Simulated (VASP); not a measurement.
# TiO (Pm-3m) in VASP: notebook

One crystal, TiO, is run at these levels: r2SCAN; tasks: relaxation of the atoms, single point.

All numbers are computed with VASP 6.6.1; they aren't measurements. Logs are shortened: lines on timing, memory, paths and dates and some standing lists are left out, and cuts for length are marked.

**1. The structure**

It takes space group Pm-3m (No. 221, cubic). The conventional cell has a = 2.708 Å, b = 2.708 Å, c = 2.708 Å, α = 90.00°, β = 90.00°, γ = 90.00°. Around Ti (site symmetry m-3m) lie 8 O at 2.35 Å. O (site symmetry m-3m) is surrounded by 8 Ti at 2.35 Å.

The cell comes from a database or a generator and needn't be the stable form of this composition.

**2. Relaxation of the atoms, r2SCAN (atoms moved at random, drawn with an rms of 0.02 Å)**

File run.py:

```python
from ase.calculators.vasp import Vasp
from ase.io import read
from ase.optimize import BFGS

atoms = read('POSCAR')
calc = Vasp(
    directory='calc',
    xc='r2scan',
    pp='PBE',
    setups='recommended',
    prec='Accurate',
    encut=520,
    ediff=1e-06,
    ismear=0,
    sigma=0.05,
    lreal=False,
    lasph=True,
    nelm=80,
    algo='Normal',
    isif=2,
    lwave=True,
    lcharg=False,
    lmixtau=True,
    kpts=[7, 7, 7],
    gamma=True,
)
atoms.calc = calc
opt = BFGS(atoms, trajectory='relax.traj')
converged = opt.run(fmax=0.005, steps=40)
print('converged:', converged)

print('energy (eV):', atoms.get_potential_energy())
print('free energy (eV):', atoms.get_potential_energy(force_consistent=True))
print('forces (eV/A):')
print(atoms.get_forces())
print('stress (eV/A^3, Voigt):', atoms.get_stress())
print('Fermi level (eV):', calc.get_fermi_level())
print('cell (A, degrees):', atoms.cell.cellpar())
print('volume (A^3):', atoms.get_volume())
print('scaled positions:')
print(atoms.get_scaled_positions())
```

File POSCAR:

```
TiO
1.0
    2.7083400800      0.0000000000      0.0000000000
    0.0000000000      2.7083400800      0.0000000000
    0.0000000000      0.0000000000      2.7083400800
Ti O
1 1
Direct
    0.0027980000      0.0015290000     -0.0073280000
    0.5051680000      0.5000480000      0.4919910000
```

Potentials or basis: VASP PAW PBE potentials, release 64 (Ti_sv, O).

On the command line:

```sh
$ python run.py
```

What it wrote:

```text
Step     Time          Energy          fmax
BFGS:    0 --:--:--      -23.312671        0.021349
BFGS:    1 --:--:--      -23.312686        0.021249
BFGS:    2 --:--:--      -23.290937        0.365348
BFGS:    3 --:--:--      -23.312754        0.000716
converged: True
energy (eV): -23.31092543
free energy (eV): -23.31275388
forces (eV/A):
[[ 0.00041964 -0.00057037 -0.00010861]
 [-0.00041964  0.00057037  0.00010861]]
stress (eV/A^3, Voigt): [ 1.09906115e-01  1.09868967e-01  1.09928997e-01  6.37125762e-06
  6.30465447e-06 -1.70038557e-05]
Fermi level (eV): 11.41311665
cell (A, degrees): [ 2.70834008  2.70834008  2.70834008 90.         90.         90.        ]
volume (A^3): 19.86596154087909
scaled positions:
[[3.97682585e-03 7.68579128e-04 9.92402085e-01]
 [5.03989174e-01 5.00808421e-01 4.92260915e-01]]
```

OUTCAR:

```text
ENCUT = 520.000000
   EDIFF = 1.00e-06
   METAGGA = R2SCAN
   PREC = Accurate
   ISIF = 2
   ISMEAR = 0
   NELM = 80
   LASPH = .TRUE.
   LREAL = .FALSE.

 ion  position               nearest neighbor table
   1  0.004  0.001  0.992-   2 2.35   2 2.35   2 2.35   2 2.35   2 2.35   2 2.35   2 2.35   2 2.35

   2  0.504  0.501  0.492-   1 2.35   1 2.35   1 2.35   1 2.35   1 2.35   1 2.35   1 2.35   1 2.35

  LATTYP: Found a simple cubic cell.
 ALAT       =     2.7083400800

  Lattice vectors:

 A1 = (   2.7083400800,   0.0000000000,   0.0000000000)
 A2 = (   0.0000000000,   2.7083400800,   0.0000000000)
 A3 = (   0.0000000000,   0.0000000000,   2.7083400800)

Analysis of symmetry for initial positions (statically):
=====================================================================
 Subroutine PRICEL returns:
 Original cell was already a primitive cell.

 Routine SETGRP: Setting up the symmetry group for a
 simple cubic supercell.

 Subroutine GETGRP returns: Found  1 space group operations
 (whereof  1 operations were pure point group operations)
 out of a pool of 48 trial point group operations.

The static configuration has the point symmetry C_1 .

Analysis of symmetry for dynamics (positions and initial velocities):
=====================================================================
 Subroutine PRICEL returns:
 Original cell was already a primitive cell.

 Routine SETGRP: Setting up the symmetry group for a
 simple cubic supercell.

 Subroutine GETGRP returns: Found  1 space group operations
 (whereof  1 operations were pure point group operations)
 out of a pool of 48 trial point group operations.

[... 141 lines left out ...]
  ---------------------------------------------------
  ext. energy  EPLUGINS =         0.00000000
  ---------------------------------------------------
  free energy    TOTEN  =       -23.31275388 eV

  energy without entropy =      -23.30909697  energy(sigma->0) =      -23.31092543

 E-fermi :  11.4131     XC(G=0): -13.5008

 val. band max:       11.4041331191   @ k =  -0.2857   0.0000   0.1429
 cond. band min:      11.5328641350   @ k =   0.4286   0.0000   0.4286
 fundamental gap:      0.1287310159
 Fermi energy:        11.4131166483

 k-point     1 :       0.0000    0.0000    0.0000
  band No.  band energies     occupation
      1     -48.9344      2.00000
      2     -23.8107      2.00000
      3     -23.8106      2.00000
      4     -23.8106      2.00000
      5     -11.4255      2.00000
      6       6.4940      2.00000
      7       6.4942      2.00000
      8       6.4942      2.00000
      9       8.3530      2.00000
     10       8.3531      2.00000
     11      13.0578      0.00000
     12      13.7922      0.00000
     13      13.7923      0.00000
[... 354 lines left out ...]
  band No.  band energies     occupation
      1     -48.8535      2.00000
      2     -24.2934      2.00000
      3     -23.9119      2.00000
      4     -23.7547      2.00000
      5     -10.6627      2.00000
      6       3.4435      2.00000
      7       5.4252      2.00000
      8       6.2021      2.00000
      9       9.2788      2.00000
     10      11.4041      1.20064
     11      13.2260      0.00000
     12      13.3707      0.00000
     13      14.1600      0.00000

 [... further k-points ...]

------------------------ aborting loop because EDIFF is reached ----------------------------------------

  FORCE on cell =-STRESS in cart. coord.  units (eV):
  Direction    XX          YY          ZZ          XY          YZ          ZX
  --------------------------------------------------------------------------------------
  -------------------------------------------------------------------------------------
  Total       -2.1833897     -2.1826517     -2.1838443      0.0003378     -0.0001266     -0.0001252
  in kB     -176.0890085   -176.0294896   -176.1256686      0.0272418     -0.0102081     -0.0101012
  external PRESSURE =    -176.0813889 kB  Pullay stress =       0.0000000 kB

 VOLUME and BASIS-vectors are now :
 -----------------------------------------------------------------------------
  energy-cutoff  :      520.00
  volume of cell :       19.87
      direct lattice vectors                 reciprocal lattice vectors
     2.708340080  0.000000000  0.000000000     0.369229849  0.000000000  0.000000000
     0.000000000  2.708340080  0.000000000     0.000000000  0.369229849  0.000000000
     0.000000000  0.000000000  2.708340080     0.000000000  0.000000000  0.369229849

 POSITION                                       TOTAL-FORCE (eV/Angst)
 -----------------------------------------------------------------------------------
      0.01077      0.00208      2.68776         0.000420     -0.000570     -0.000109
      1.36497      1.35636      1.33321        -0.000420      0.000570      0.000109
 -----------------------------------------------------------------------------------
    total drift:                                0.002890      0.002633      0.000024

  FREE ENERGIE OF THE ION-ELECTRON SYSTEM (eV)
  ---------------------------------------------------
  free  energy   TOTEN  =       -23.3127538826 eV

  energy  without entropy=      -23.3090969674  energy(sigma->0) =      -23.31092543
```

INCAR:

```text
ENCUT = 520.000000
SIGMA = 0.050000
EDIFF = 1.00e-06
ALGO = Normal
METAGGA = R2SCAN
PREC = Accurate
ISIF = 2
ISMEAR = 0
NELM = 80
LASPH = .TRUE.
LCHARG = .FALSE.
LWAVE = .TRUE.
LMIXTAU = .TRUE.
LREAL = .FALSE.
```

Run time: 5.6 min. Hardware: 1 thread of Intel Xeon Platinum 8375C at 2.90GHz (Ice Lake), shared host; peak memory 0.16 GiB.

What came out:

| Quantity | Value |
| --- | --- |
| Free energy | -23.3128 eV |
| Energy gained by relaxing | 0.0 meV/atom |
| Ionic steps | 4 |
| Pressure after relaxing | -17.6 GPa |
| Band gap on the k mesh | none (metal or under the smearing width) |

Final structure:
```
Ti O
1.0
     2.70834    0.00000    0.00000
     0.00000    2.70834    0.00000
     0.00000    0.00000    2.70834
Ti O
1 1
Direct
  0.00398 0.00077 0.99240
  0.50399 0.50081 0.49226
```

Levels at points of the mesh, in eV from the Fermi level:
| k point | band 7 | band 8 | band 9 | band 10 | band 11 | band 12 |
| --- | --- | --- | --- | --- | --- | --- |
| (0.00, 0.00, 0.00) | -4.92 | -4.92 | -3.06 | -3.06 | 1.64 | 2.38 |

Caveat: the PAW data sets were made with another functional, which shifts forces and pressure a little; semilocal functionals often make such compounds metallic where correlation or magnetic order opens a gap, which also shifts bond lengths.

**3. Single point, r2SCAN**

File INCAR:

```
SYSTEM = TiO
PREC = Accurate
ENCUT = 520
EDIFF = 1E-6
ISMEAR = -1
SIGMA = 0.05
LREAL = .False.
LASPH = .True.
NELM = 80
ALGO = Normal
ISIF = 2
LWAVE = .False.
LCHARG = .False.
METAGGA = R2SCAN
LMIXTAU = .True.
```

File KPOINTS:

```
regular mesh
0
Gamma
  10 10 10
  0 0 0
```

File POSCAR:

```
TiO
1.0
    2.7083400800      0.0000000000      0.0000000000
    0.0000000000      2.7083400800      0.0000000000
    0.0000000000      0.0000000000      2.7083400800
Ti O
1 1
Direct
    0.0000000000      0.0000000000      0.0000000000
    0.5000000000      0.5000000000      0.5000000000
```

Potentials or basis: VASP PAW PBE potentials, release 64 (Ti_sv, O).

On the command line:

```sh
$ cat potpaw_PBE.64/Ti_sv/POTCAR potpaw_PBE.64/O/POTCAR > POTCAR
$ mpirun -np 1 vasp_std > vasp.out
```

OUTCAR:

```text
SYSTEM = TiO
   PREC = Accurate
   ENCUT = 520
   EDIFF = 1E-6
   ISMEAR = -1
   LREAL = .False.
   LASPH = .True.
   NELM = 80
   ISIF = 2
   METAGGA = R2SCAN

 ion  position               nearest neighbor table
   1  0.000  0.000  0.000-   2 2.35   2 2.35   2 2.35   2 2.35   2 2.35   2 2.35   2 2.35   2 2.35

   2  0.500  0.500  0.500-   1 2.35   1 2.35   1 2.35   1 2.35   1 2.35   1 2.35   1 2.35   1 2.35

  LATTYP: Found a simple cubic cell.
 ALAT       =     2.7083400800

  Lattice vectors:

 A1 = (   2.7083400800,   0.0000000000,   0.0000000000)
 A2 = (   0.0000000000,   2.7083400800,   0.0000000000)
 A3 = (   0.0000000000,   0.0000000000,   2.7083400800)

Analysis of symmetry for initial positions (statically):
=====================================================================
 Subroutine PRICEL returns:
 Original cell was already a primitive cell.

 Routine SETGRP: Setting up the symmetry group for a
 simple cubic supercell.

 Subroutine GETGRP returns: Found 48 space group operations
 (whereof 48 operations were pure point group operations)
 out of a pool of 48 trial point group operations.

The static configuration has the point symmetry O_h .

[... 176 lines left out ...]
      8       6.4572      2.00000
      9       8.3578      2.00000
     10       8.3578      2.00000
     11      13.0427      0.00000
     12      13.8035      0.00000
     13      13.8035      0.00000
[... 354 lines left out ...]
  band No.  band energies     occupation
      1     -48.8374      2.00000
      2     -24.3158      2.00000
      3     -23.8250      2.00000
      4     -23.8118      2.00000
      5     -10.6556      2.00000
      6       3.2766      2.00000
      7       5.6164      2.00000
      8       5.8679      2.00000
      9       9.3459      2.00000
     10      11.5172      0.00190
     11      13.1183      0.00000
     12      13.8508      0.00000
     13      13.9489      0.00000

 [... further k-points ...]

------------------------ aborting loop because EDIFF is reached ----------------------------------------

  FORCE on cell =-STRESS in cart. coord.  units (eV):
  Direction    XX          YY          ZZ          XY          YZ          ZX
  --------------------------------------------------------------------------------------
  -------------------------------------------------------------------------------------
  Total       -2.2781670     -2.2781670     -2.2781670      0.0000000     -0.0000000      0.0000000
  in kB     -183.7327372   -183.7327372   -183.7327372      0.0000000     -0.0000000      0.0000000
  external PRESSURE =    -183.7327372 kB  Pullay stress =       0.0000000 kB

 VOLUME and BASIS-vectors are now :
 -----------------------------------------------------------------------------
  energy-cutoff  :      520.00
  volume of cell :       19.87
      direct lattice vectors                 reciprocal lattice vectors
     2.708340080  0.000000000  0.000000000     0.369229849  0.000000000  0.000000000
     0.000000000  2.708340080  0.000000000     0.000000000  0.369229849  0.000000000
     0.000000000  0.000000000  2.708340080     0.000000000  0.000000000  0.369229849

 POSITION                                       TOTAL-FORCE (eV/Angst)
 -----------------------------------------------------------------------------------
      0.00000      0.00000      0.00000         0.000000      0.000000      0.000000
      1.35417      1.35417      1.35417         0.000000      0.000000      0.000000
 -----------------------------------------------------------------------------------
    total drift:                                0.000000      0.000000      0.000000

  FREE ENERGIE OF THE ION-ELECTRON SYSTEM (eV)
  ---------------------------------------------------
  free  energy   TOTEN  =       -23.3579147560 eV

  energy  without entropy=      -23.3576229166  energy(sigma->0) =      -23.35776884
```

stdout:

```text
POSCAR found type information on POSCAR TiO
 POSCAR found :  2 types and       2 ions
 scaLAPACK will be used
 -----------------------------------------------------------------------------
|                                                                             |
|                                                                             |
|     You enforced a specific xc type in the INCAR file but a different       |
|     I HOPE YOU KNOW WHAT YOU ARE DOING!                                     |
|                                                                             |
 -----------------------------------------------------------------------------

 LDA part: xc-table for (None), standard interpolation
 POSCAR, INCAR and KPOINTS ok, starting setup
 FFT: planning ... GRIDC
 FFT: planning ... GRID_SOFT
 FFT: planning ... GRID
 WAVECAR not read
 entering main loop
```

Wall time 50 s (1 thread of Intel Xeon Platinum 8375C at 2.90GHz (Ice Lake), shared host); peak memory 0.13 GiB.

What came out:

```yaml
Free_energy: -23.3579 eV
Pressure: -18.4 GPa
Band_gap_on_the_k_mesh: none (metal or under the smearing width)
```

Levels at points of the mesh, in eV from the Fermi level:
| k point | band 7 | band 8 | band 9 | band 10 | band 11 | band 12 |
| --- | --- | --- | --- | --- | --- | --- |
| (0.00, 0.00, 0.00) | -4.71 | -4.71 | -2.81 | -2.81 | 1.87 | 2.63 |
| (0.50, 0.00, 0.00) | -5.32 | -5.32 | -2.02 | 1.89 | 2.86 | 2.97 |
| (0.50, 0.50, 0.00) | -7.36 | -4.15 | -1.76 | 0.19 | 1.16 | 1.16 |
| (0.50, 0.50, 0.50) | -8.52 | -8.52 | 3.26 | 3.26 | 3.26 | 3.50 |

Caveat: so large a pressure means that the cell lies far from this level's equilibrium, or that cutoff or potentials fall short; the potentials were made for another functional, which shifts forces and pressure; semilocal functionals often make such compounds metallic where correlation or magnetic order opens a gap, which also shifts bond lengths.
